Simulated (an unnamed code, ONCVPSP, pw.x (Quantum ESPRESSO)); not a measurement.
## Equation-of-state test of one ONCV potential (B (Z = 5))

* Element: B
* Generator: ONCVPSP 4.0.1.1 (patched build)
* Type: optimised norm-conserving Vanderbilt (ONCV)
* Functional: PBE
* Relativity: scalar-relativistic
* Frozen core: [He]
* Valence charge: 3
* Reference configuration: 2s2 2p1
* Partial waves: 2s: rc 1.70 bohr, ncon 4, nbas 7, qcut 4.3 1/bohr, local; 2p: rc 2.50 bohr, ncon 3, nbas 6, qcut 4.6 1/bohr, 2 projectors, debl 0.5 Ha; d scattering state at 0.2 Ha: rc 2.50 bohr, ncon 4, nbas 8, qcut 4.3 1/bohr, 2 projectors, debl 1.2 Ha
* Local potential: the s channel
* Core correction: none

Atomic tests: cutoffs needed: 8.6 Ha and 33 Ha (the cutoffs (Ha) at which the residual kinetic energy of the hardest occupied pseudo-wave falls to 1 and 0.1 mHa per electron); ghost test: no bound ghost flagged; no localised positive-energy state flagged; largest excitation error: +216 meV (all-electron minus pseudo) for 2s1 2p0, out of 4 test configurations.

Crystal test: fcc B in pw.x 7.5, no spin, 18³ k-points, Fermi–Dirac smearing 0.01 Ry, cutoffs 75/300 Ry. The reference is all-electron LAPW (unnamed code) with the same functional, mesh and smearing; V0 and B0 come from Birch–Murnaghan fits to the pressures at five volumes. Errors are pseudo minus all-electron; Δ is the rms difference of the E(V) curves that follow from these fits, minima aligned, over ±6 % about the mean V0. Mesh and smearing are coarse, so the numbers serve the comparison and aren't converged zero-temperature values; the lattice is a test structure that the element need not adopt.

```json
{"V (Å³/atom)": "5.603", "P all-electron (GPa)": "14.83", "P pseudo (GPa)": "-13.46"}
{"V (Å³/atom)": "5.751", "P all-electron (GPa)": "6.76", "P pseudo (GPa)": "-18.73"}
{"V (Å³/atom)": "5.898", "P all-electron (GPa)": "-0.40", "P pseudo (GPa)": "-23.44"}
{"V (Å³/atom)": "6.045", "P all-electron (GPa)": "-6.74", "P pseudo (GPa)": "-27.65"}
{"V (Å³/atom)": "6.193", "P all-electron (GPa)": "-12.37", "P pseudo (GPa)": "-31.40"}
```

All-electron: a0 = 2.867 Å (V0 = 5.89 Å³/atom), B0 = 270.8 GPa.

Pseudopotential: mean pressure error (GPa): -23.35. The pressure does not cross zero within the volumes sampled, so no fit is given. The largest radius (2.50 bohr) exceeds half the bond length (1.92 bohr), so the spheres overlap, which is one possible source of error among others. This is a poor potential for the solid.

Problem. At the middle volume, how do free energy and pressure move when the wave cutoff is lowered (ecutrho kept at four times it)?

Solution.

| cutoff (Ry) | shift of F (meV/atom) | shift of P (GPa) |
| --- | --- | --- |
| 34 | +8.0 | +0.00 |
| 45 | +5.0 | +0.23 |
| 60 | +3.4 | +0.02 |

The run at the middle volume (195 k-points, 6 iterations) took about 14 s on one core of a shared host (Neoverse-N1, 64 threads, 124 GiB, load 60).
